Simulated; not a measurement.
# How the conductance of ZrC/GaN/ZrC changes with thickness

Wanted: T(E), the conductance and its decay constant for ZrC/GaN/ZrC. Both electrodes are ZrC rock salt(001); the barrier is GaN zinc blende(001) (Ga and Ga faces). In the first transport cell, after relaxation, the nearest pair of electrode and barrier is C–Ga at 2.93 Å, at a slant, at the lower face and C–Ga at 2.44 Å, at a slant, at the upper one. All share a net of side 3.33 Å, which strains the lower electrode by +0.0 % and the barrier by +3.5 %, against typed lattice constants near PBE's. The first steps treat the bulk electrodes alone.

Main program and level: unnamed code; PBE DFT, plane waves, PAW files, in the first sound run; inputs show where later runs differ.

Report form: the programs' logs are mostly left out.

## 1. Set-up

It takes space group Fm-3m (No. 225, cubic). The conventional cell has a = 4.710 Å, b = 4.710 Å, c = 4.710 Å, α = 90.00°, β = 90.00°, γ = 90.00°. Nearest to C lie 6 Zr at 2.35 to 2.36 Å. Nearest to Zr lie 6 C at 2.35 to 2.36 Å. Farther neighbours are not listed.

## 2. The strained electrode

The electrode is held to the junction's net and relaxed along the normal; its spacing is used for the ideal lead layers.

File input.yaml:

```yaml
crystal:
  lattice:
    - [3.33, 0.0, 0.0]
    - [0.0, 3.33, 0.0]
    - [0.0, 0.0, 4.7104681861]
  atoms:
    - { symbol: C, position: [0.0, 0.0, 0.0] }
    - { symbol: Zr, position: [0.5, 0.5, 0.0] }
    - { symbol: C, position: [0.5, 0.5, 0.5] }
    - { symbol: Zr, position: [0.0, 0.0, 0.5] }
kpoints:
  mp_grid: { grid: [10, 10, 7] }
scf:
  occupations: { method: fermi_dirac, width: 0.1 }
  max_iter: 150
hamiltonian:
  xc: pbe
relax:
  f_tol: 0.01
  max_steps: 40
  cell: { fix: [a, b, angles] }
```

The run is started by

```sh
$ dft run input.yaml --threads 4 --pin off --max-ram 10240MiB --backend cpu --events-out ev --progress --plain --runs-dir out
```

Wall time 5.8 s (4 threads of Arm Neoverse V1, shared host); peak memory 0.4 GiB.

Little changed from the start: no atom moved by 0.005 Å and no cell edge by 0.1 %.

Numbers from this step:

```yaml
free_energy: -8873.0024 eV
fermi_energy: 14.79 eV
pressure: 0.02324 GPa
```

## 3. Relaxation

System of this step: ZrC/GaN/ZrC. The cell holds 25 atoms: 8 C, 8 Zr, 5 Ga and 4 N. Its edges and angles: a = 3.330 Å, b = 3.330 Å, c = 44.047 Å, α = 90.0°, β = 90.0°, γ = 90.0°. Vacuum lies along c.

Tunnelling depends exponentially on distance, so the interfaces are relaxed first. A short slab in vacuum serves: only the barrier and the layers next to it are taken over, and later cells can add or drop layers in the barrier's middle. The dipole correction removes the field that unlike faces would set up across the vacuum.

File input.yaml:

```yaml
crystal:
  lattice:
    - [3.33, 0.0, 0.0]
    - [0.0, 3.33, 0.0]
    - [0.0, 0.0, 44.0474579167]
  atoms:
    - { symbol: C, position: [0.5, 0.5, 0.181622286] }
    - { symbol: Zr, position: [0.0, 0.0, 0.181622286] }
    - { symbol: C, position: [0.0, 0.0, 0.235092661] }
    - { symbol: Zr, position: [0.5, 0.5, 0.235092661] }
    - { symbol: C, position: [0.5, 0.5, 0.288563036] }
    - { symbol: Zr, position: [0.0, 0.0, 0.288563036] }
    - { symbol: C, position: [0.0, 0.0, 0.342033411] }
    - { symbol: Zr, position: [0.5, 0.5, 0.342033411] }
    - { symbol: Ga, position: [0.5, 0.0, 0.3992344077] }
    - { symbol: "N", position: [0.0, 0.0, 0.4244258058] }
    - { symbol: Ga, position: [0.0, 0.5, 0.4496172039] }
    - { symbol: "N", position: [0.5, 0.5, 0.4748086019] }
    - { symbol: Ga, position: [0.5, 0.0, 0.5] }
    - { symbol: "N", position: [0.0, 0.0, 0.5251913981] }
    - { symbol: Ga, position: [0.0, 0.5, 0.5503827961] }
    - { symbol: "N", position: [0.5, 0.5, 0.5755741942] }
    - { symbol: Ga, position: [0.5, 0.0, 0.6007655923] }
    - { symbol: C, position: [0.0, 0.0, 0.657966589] }
    - { symbol: Zr, position: [0.5, 0.5, 0.657966589] }
    - { symbol: C, position: [0.5, 0.5, 0.711436964] }
    - { symbol: Zr, position: [0.0, 0.0, 0.711436964] }
    - { symbol: C, position: [0.0, 0.0, 0.764907339] }
    - { symbol: Zr, position: [0.5, 0.5, 0.764907339] }
    - { symbol: C, position: [0.5, 0.5, 0.818377714] }
    - { symbol: Zr, position: [0.0, 0.0, 0.818377714] }
kpoints:
  mp_grid: { grid: [8, 8, 1] }
scf:
  occupations: { method: fermi_dirac, width: 0.1 }
  max_iter: 150
hamiltonian:
  xc: pbe
efield:
  axis: 3
  dipole_correction: true
relax:
  f_tol: 0.04
  max_steps: 60
output:
  forces: true
```

Run time: 5.4 min. Hardware: 4 threads; peak memory 2.3 GiB.

This run has no spin polarisation although its electron count is odd.

The steps of the relaxation:

```csv
step,energy less that of the first step (eV),largest force component (eV/Å)
1,0.0000,1.1933
2,-0.0626,1.4783
3,-0.2835,0.6627
4,-0.3269,0.4256
5,-0.3714,0.2801
6,-0.3913,0.1669
7,-0.4031,0.0381
8,-0.4031,0.0381
```

Forces are held to the 4 operations that the run works with; a distortion that breaks them can't arise in this run.

The atoms that moved most (Å):

```csv
atom,dx,dy,dz,length
C18,0.000,0.000,-0.634,0.634
Zr25,0.000,0.000,-0.483,0.483
Zr23,0.000,0.000,-0.393,0.393
C20,0.000,0.000,-0.390,0.390
C24,0.000,0.000,-0.388,0.388
C22,0.000,0.000,-0.380,0.380
Zr2,0.000,0.000,0.339,0.339
Zr21,0.000,0.000,-0.328,0.328
```

The relaxed structure:

```cif
data_structure
_symmetry_space_group_name_H-M 'P 1'
_symmetry_Int_Tables_number 1
_cell_length_a 3.3300
_cell_length_b 3.3300
_cell_length_c 44.0475
_cell_angle_alpha 90.000
_cell_angle_beta 90.000
_cell_angle_gamma 90.000
_cell_volume 488.44
loop_
_atom_site_label
_atom_site_type_symbol
_atom_site_fract_x
_atom_site_fract_y
_atom_site_fract_z
_atom_site_occupancy
C1 C 0.50000 0.50000 0.18760 1
Zr2 Zr 0.00000 0.00000 0.18933 1
C3 C 0.00000 0.00000 0.24043 1
Zr4 Zr 0.50000 0.50000 0.24107 1
C5 C 0.50000 0.50000 0.29425 1
Zr6 Zr 0.00000 0.00000 0.29372 1
C7 C 0.00000 0.00000 0.34750 1
Zr8 Zr 0.50000 0.50000 0.34609 1
Ga9 Ga 0.50000 0.00000 0.40231 1
N10 N 0.00000 0.00000 0.42925 1
Ga11 Ga 0.00000 0.50000 0.45293 1
N12 N 0.50000 0.50000 0.47876 1
Ga13 Ga 0.50000 0.00000 0.50260 1
N14 N 0.00000 0.00000 0.52839 1
Ga15 Ga 0.00000 0.50000 0.55228 1
N16 N 0.50000 0.50000 0.57823 1
Ga17 Ga 0.50000 0.00000 0.60297 1
C18 C 0.00000 0.00000 0.64357 1
Zr19 Zr 0.50000 0.50000 0.65293 1
C20 C 0.50000 0.50000 0.70258 1
Zr21 Zr 0.00000 0.00000 0.70398 1
C22 C 0.00000 0.00000 0.75627 1
Zr23 Zr 0.50000 0.50000 0.75598 1
C24 C 0.50000 0.50000 0.80957 1
Zr25 Zr 0.00000 0.00000 0.80741 1
```

Numbers from this step:

```
free energy  : -55941.0046 eV
Fermi energy : 7.514 eV
```

The largest force component on a free atom ends at 0.038 eV/Å. At one or more of this run's solves the program warned of density in the dipole ramp over its bound, where dipole, forces and levels can be off.

## 4. Transmission over a wide range of energy

This step: PBE DFT, plane waves, PAW files; ballistic transmission by layer matching between semi-infinite leads.

System of this step: ZrC/GaN/ZrC. The cell holds 57 atoms: 24 C, 24 Zr, 5 Ga and 4 N. Its edges and angles: a = 3.330 Å, b = 3.330 Å, c = 79.099 Å, α = 90.0°, β = 90.0°, γ = 90.0°. Regions: left electrode, 24 atoms (12 C and 12 Zr); barrier, 9 atoms (5 Ga and 4 N); right electrode, 24 atoms (12 C and 12 Zr). Vacuum lies along c.

The relaxed core is set between ideal electrode layers (this cell holds 9 atomic planes between the electrodes; where that differs from the relaxed slab, whole periods were copied in or cut out without a new relaxation), which the solver continues as semi-infinite leads. A wide energy window on a coarse mesh (10×10) shows where the Fermi level lies against the barrier's bands; the projected density of states shows how far the metals' states reach in.

File input.yaml:

```yaml
crystal:
  lattice:
    - [3.33, 0.0, 0.0]
    - [0.0, 3.33, 0.0]
    - [0.0, 0.0, 79.0994256115]
  atoms:
    - { symbol: C, position: [0.5, 0.5, 0.0884962178] }
    - { symbol: Zr, position: [0.0, 0.0, 0.0884962178] }
    - { symbol: C, position: [0.0, 0.0, 0.118250492] }
    - { symbol: Zr, position: [0.5, 0.5, 0.118250492] }
    - { symbol: C, position: [0.5, 0.5, 0.1480047662] }
    - { symbol: Zr, position: [0.0, 0.0, 0.1480047662] }
    - { symbol: C, position: [0.0, 0.0, 0.1777590404] }
    - { symbol: Zr, position: [0.5, 0.5, 0.1777590404] }
    - { symbol: C, position: [0.5, 0.5, 0.2075133145] }
    - { symbol: Zr, position: [0.0, 0.0, 0.2075133145] }
    - { symbol: C, position: [0.0, 0.0, 0.2372675887] }
    - { symbol: Zr, position: [0.5, 0.5, 0.2372675887] }
    - { symbol: C, position: [0.5, 0.5, 0.2670218629] }
    - { symbol: Zr, position: [0.0, 0.0, 0.2670218629] }
    - { symbol: C, position: [0.0, 0.0, 0.296776137] }
    - { symbol: Zr, position: [0.5, 0.5, 0.296776137] }
    - { symbol: C, position: [0.5, 0.5, 0.3265304112] }
    - { symbol: Zr, position: [0.0, 0.0, 0.3265304112] }
    - { symbol: C, position: [0.0, 0.0, 0.3562846854] }
    - { symbol: Zr, position: [0.5, 0.5, 0.3562846854] }
    - { symbol: C, position: [0.5, 0.5, 0.3860389596] }
    - { symbol: Zr, position: [0.0, 0.0, 0.3860389596] }
    - { symbol: C, position: [0.0, 0.0, 0.4158388329] }
    - { symbol: Zr, position: [0.5, 0.5, 0.4150531095] }
    - { symbol: Ga, position: [0.5, 0.0, 0.4463600706] }
    - { symbol: "N", position: [0.0, 0.0, 0.4613636229] }
    - { symbol: Ga, position: [0.0, 0.5, 0.4745501527] }
    - { symbol: "N", position: [0.5, 0.5, 0.4889317841] }
    - { symbol: Ga, position: [0.5, 0.0, 0.5022054501] }
    - { symbol: "N", position: [0.0, 0.0, 0.5165694709] }
    - { symbol: Ga, position: [0.0, 0.5, 0.5298705648] }
    - { symbol: "N", position: [0.5, 0.5, 0.5443223266] }
    - { symbol: Ga, position: [0.5, 0.0, 0.558098739] }
    - { symbol: C, position: [0.0, 0.0, 0.58070713] }
    - { symbol: Zr, position: [0.5, 0.5, 0.5859196421] }
    - { symbol: C, position: [0.5, 0.5, 0.6139610404] }
    - { symbol: Zr, position: [0.0, 0.0, 0.6139610404] }
    - { symbol: C, position: [0.0, 0.0, 0.6437153146] }
    - { symbol: Zr, position: [0.5, 0.5, 0.6437153146] }
    - { symbol: C, position: [0.5, 0.5, 0.6734695888] }
    - { symbol: Zr, position: [0.0, 0.0, 0.6734695888] }
    - { symbol: C, position: [0.0, 0.0, 0.703223863] }
    - { symbol: Zr, position: [0.5, 0.5, 0.703223863] }
    - { symbol: C, position: [0.5, 0.5, 0.7329781371] }
    - { symbol: Zr, position: [0.0, 0.0, 0.7329781371] }
    - { symbol: C, position: [0.0, 0.0, 0.7627324113] }
    - { symbol: Zr, position: [0.5, 0.5, 0.7627324113] }
    - { symbol: C, position: [0.5, 0.5, 0.7924866855] }
    - { symbol: Zr, position: [0.0, 0.0, 0.7924866855] }
    - { symbol: C, position: [0.0, 0.0, 0.8222409596] }
    - { symbol: Zr, position: [0.5, 0.5, 0.8222409596] }
    - { symbol: C, position: [0.5, 0.5, 0.8519952338] }
    - { symbol: Zr, position: [0.0, 0.0, 0.8519952338] }
    - { symbol: C, position: [0.0, 0.0, 0.881749508] }
    - { symbol: Zr, position: [0.5, 0.5, 0.881749508] }
    - { symbol: C, position: [0.5, 0.5, 0.9115037822] }
    - { symbol: Zr, position: [0.0, 0.0, 0.9115037822] }
kpoints:
  mp_grid: { grid: [8, 8, 1] }
scf:
  occupations: { method: fermi_dirac, width: 0.1 }
  max_iter: 150
hamiltonian:
  xc: pbe
output:
  transmission:
    kmesh: [10, 10]
    e_range: [-2, 3]
    de: 0.1
    leads: [[10, 12], [45, 47]]
  dos: { projected: true, e_range: [-6, 5], de: 0.05 }
  write_potential: true
  write_density: true
  volumetric_format: npy
  elf: true
```

Wall time 16 min (4 threads); peak memory 9.1 GiB.

Numbers from this step:

* free energy: -126924.9126 eV
* Fermi energy: 11.40 eV
* level to which the leads are filled: 0 eV from the Fermi level
* transmission at the Fermi level (a spin, zone mean): 0.01226
* channels of the lower lead: 0.36
* channels of the upper lead: 0.36
* potential step in the lower lead: 6.3 meV
* potential step in the upper lead: 5.7 meV

One spin. Table of transmission, zone mean by energy, zero at the Fermi level:

```csv
energy (eV),"transmission, zone mean"
-2.00,0.0577
-1.90,0.0610
-1.80,0.0379
-1.70,0.0235
-1.50,0.00922
-1.30,0.00456
-1.10,0.00241
-1.00,0.00230
-0.80,0.00263
-0.60,0.00392
-0.40,0.00796
-0.30,0.0136
-0.10,0.00870
0.00,0.0123
0.10,0.00480
0.20,0.00421
0.30,0.0358
0.40,0.0208
0.60,0.00270
0.80,0.00217
0.90,0.00149
1.10,0.00849
1.30,0.00230
1.40,0.00487
1.60,0.0172
1.80,0.0153
2.00,0.0264
2.10,0.0379
2.20,0.0841
2.30,0.0834
2.50,0.0935
2.70,0.0913
2.80,0.104
3.00,0.0672
```

One spin. The open channels, zone mean by energy, zero at the Fermi level:

```csv
energy (eV),lower lead,upper lead
-2.00,2.05,2.13
-1.90,1.93,1.93
-1.70,1.8,1.8
-1.60,1.48,1.64
-1.50,1.52,1.52
-1.30,1.36,1.36
-1.20,1.2,1.36
-1.10,1.16,1.16
-0.90,0.8,0.8
-0.80,0.8,0.8
-0.60,0.76,0.76
-0.50,0.68,0.6
-0.40,0.52,0.52
-0.20,0.36,0.36
-0.10,0.4,0.4
0.00,0.36,0.36
0.20,0.26,0.3
0.30,0.46,0.46
0.40,0.46,0.46
0.60,0.46,0.46
0.70,0.46,0.46
0.80,0.82,0.9
1.00,0.83,0.83
1.10,0.83,0.83
1.20,0.96,0.84
1.40,0.96,0.96
1.50,0.92,1
1.60,1.16,1.16
1.80,1.24,1.24
1.90,1.28,1.24
2.10,1.12,1.28
2.20,1.24,1.16
2.30,1.24,1.24
2.50,1.6,1.6
2.60,1.52,1.52
2.70,1.76,1.76
2.90,1.7,1.7
3.00,1.74,1.74
```

Transmission over k1 and k2. At 0.0000 eV from the Fermi level; zeros and values more than six decades under the largest are shown at that floor.

log10 of the mean of each cell; the least values stand at a floor. Values, 10 rows by 10 columns:
```
-6.3 -4.0 -6.3 -6.3 -6.3 -6.3 -6.3 -6.3 -6.3 -4.0
-6.3 -6.3 -6.3 -6.3 -6.3 -6.3 -6.3 -6.3 -6.3 -6.3
-6.3 -6.3 -6.3 -5.3 -6.3 -6.3 -6.3 -5.3 -6.3 -6.3
-6.3 -6.3 -6.3 -6.3 -2.4 -0.8 -2.4 -6.3 -6.3 -6.3
-6.3 -6.3 -6.3 -6.3 -0.8 -0.3 -0.8 -6.3 -6.3 -6.3
-6.3 -6.3 -6.3 -6.3 -2.4 -0.8 -2.4 -6.3 -6.3 -6.3
-6.3 -6.3 -6.3 -5.3 -6.3 -6.3 -6.3 -5.3 -6.3 -6.3
-6.3 -6.3 -6.3 -6.3 -6.3 -6.3 -6.3 -6.3 -6.3 -6.3
-6.3 -4.0 -6.3 -6.3 -6.3 -6.3 -6.3 -6.3 -6.3 -4.0
-2.2 -6.3 -6.3 -6.3 -6.3 -6.3 -6.3 -6.3 -6.3 -6.3
```
Columns: k1 (b1) from -0.5 to 0.4; rows upwards: k2 (b2) from -0.5 to 0.4.

Open channels of the lower lead over k1 and k2. At 0.0000 eV from the Fermi level.

Values, 10 rows by 10 columns:
```
0.00 1.00 0.00 0.00 0.00 0.00 0.00 0.00 0.00 1.00
0.00 0.00 1.00 0.00 0.00 0.00 0.00 0.00 1.00 0.00
0.00 0.00 0.00 1.00 0.00 0.00 0.00 1.00 0.00 0.00
0.00 0.00 0.00 0.00 2.00 2.00 2.00 0.00 0.00 0.00
0.00 0.00 0.00 0.00 2.00 6.00 2.00 0.00 0.00 0.00
0.00 0.00 0.00 0.00 2.00 2.00 2.00 0.00 0.00 0.00
0.00 0.00 0.00 1.00 0.00 0.00 0.00 1.00 0.00 0.00
0.00 0.00 1.00 0.00 0.00 0.00 0.00 0.00 1.00 0.00
0.00 1.00 0.00 0.00 0.00 0.00 0.00 0.00 0.00 1.00
2.00 0.00 0.00 0.00 0.00 0.00 0.00 0.00 0.00 0.00
```
Columns: k1 (b1) from -0.5 to 0.4; rows upwards: k2 (b2) from -0.5 to 0.4.

Projected DOS an atom over height of the atomic layer and energy from the Fermi level. Layers: ZrC ZrC ZrC ZrC ZrC ZrC ZrC ZrC ZrC ZrC ZrC ZrC Ga N Ga N Ga N Ga N Ga ZrC ZrC ZrC ZrC ZrC ZrC ZrC ZrC ZrC ZrC ZrC ZrC; projections on atoms miss part of the total, and the computed bands can run out at the top of the range; a column is the mean of 3 neighbouring layers, the last of those left over.

Ten even steps from '_' (0.00 states/eV) to '@' (1.94 states/eV), each cell a mean:
```
........______::......
--------......--------
==::::--......==::::--
--::::--......--::::--
::::::::......--::::::
::::::::__....::::..::
::......____::::....::
........____..::......
........______..__....
______________..______
______....____..______
::......________....::
--::::::______..::::--
**======..____::====++
%%@@@@%%::::__**@@@@%%
--======::==..##==----
::::::::::==::--::::::
::::::::::--::::::::::
........::----::......
________..::::..______
________..::--________
________..__..________
```
Columns: height of the atomic layer (Å) from 9.35 to 69.8 (not evenly spaced); rows upwards: energy from the Fermi level (eV) from -6 to 5.

Electrostatic potential energy in the ca plane at fractional y = 0.000, with atoms of Zr and C and Ga and N within 0.2 Å of it. With pseudopotentials it is smooth inside the atoms' cores, unlike the true potential.

Values in eV, 5 rows by 16 columns, each cell a mean:
```
-23   6 -35 -22   1 -18  13  10 -15   0  13  10  -1 -17  13  11
 12  12   3   6  13  12  10  -8   3  14  13  -3  -6  11  13   5
 12  13  11  12  13  13   6 -11  -1  14  13  -8 -10  11  14   1
  8  11  -6   0  11   9  11  -3   3  12  13   1  -2   8  13   7
-38   3 -43 -29  -5 -30  14  12 -26  -7  13  12  -5 -29  12  12
```
Columns run along c (16.0 Å, from fractional 0.35 to 0.56 of the cell; values clipped at the 3rd and 97th percentile), rows up along a (3.3 Å). Atoms in or near the plane, at fractional coordinates: C at (0.36, 0.00), Zr at (0.39, 0.00), C at (0.42, 0.00), Ga at (0.45, 0.50), N at (0.46, 0.00), Ga at (0.50, 0.50), N at (0.52, 0.00).

ELF in the ca plane at fractional y = 0.000, with atoms of Zr and C and Ga and N within 0.2 Å of it. It is the smooth field of the valence electrons, not physical close to the nuclei.

Ten even steps from '0' (0.02) to '9' (0.81), each cell a mean:
```
74794596694486478511269758841000269858851001
99983279961489997422237998620001237998620011
88763113311368875433213565200012212565200012
33332111112333333532001221000121001221000012
22222211122222223531011210000121010210000122
66542111111356654432102343100012101343100012
99973146631489996432225887410012224897410012
87983498983488788421259989831001259989841001
51684692495484158510269527951000279527951000
```
Columns run along c (16.0 Å, from fractional 0.35 to 0.56 of the cell), rows up along a (3.3 Å). Atoms in or near the plane, at fractional coordinates: C at (0.36, 0.00), Zr at (0.39, 0.00), C at (0.42, 0.00), Ga at (0.45, 0.50), N at (0.46, 0.00), Ga at (0.50, 0.50), N at (0.52, 0.00).

Valence density in the ca plane at fractional y = 0.000, with atoms of Zr and C and Ga and N within 0.2 Å of it. It is the smooth field of the valence electrons, not physical close to the nuclei.

Ten steps, logarithmic in the rise over the least value, from '0' (0 e/Å³) to '9' (32 e/Å³), each cell a mean:
```
54212333213555421233310000134542000000134542
43111222111344311122210001123321000001123321
11001111100121100111100124421110000013422110
00000000000000000000000158841000000148852000
00000000000000000000000159951000000149962000
10000111000011000011100136631100000136631100
32101221101233211122110012222210000012222210
54212333212455421233210000124431000000124431
55212333213555521233320000135542100000135542
```
Columns run along c (16.0 Å, from fractional 0.33 to 0.53 of the cell), rows up along a (3.3 Å). Atoms in or near the plane, at fractional coordinates: C at (0.36, 0.00), Zr at (0.39, 0.00), C at (0.42, 0.00), Ga at (0.45, 0.50), N at (0.46, 0.00), Ga at (0.50, 0.50), N at (0.52, 0.00).

At the Fermi level the transmission is 0.012, as a zone mean for one spin on this coarse mesh. At the Fermi level the layers of this cell's barrier hold from 0.011 to 0.27 states an eV and atom. In the worse lead the potential repeats within 6.3 meV, which the program lets pass.

(Continued in part 2 of 3.)

[Logs are printed without paths, hosts, clocks, repeated set-up lines and the standing remarks that a program may print on its own settings, such as how far it seeks lower states.]

[Hosts, paths, dates, database ids (printed as entryN), source tags and the programs' standing remarks are cut or masked in the printed files.]
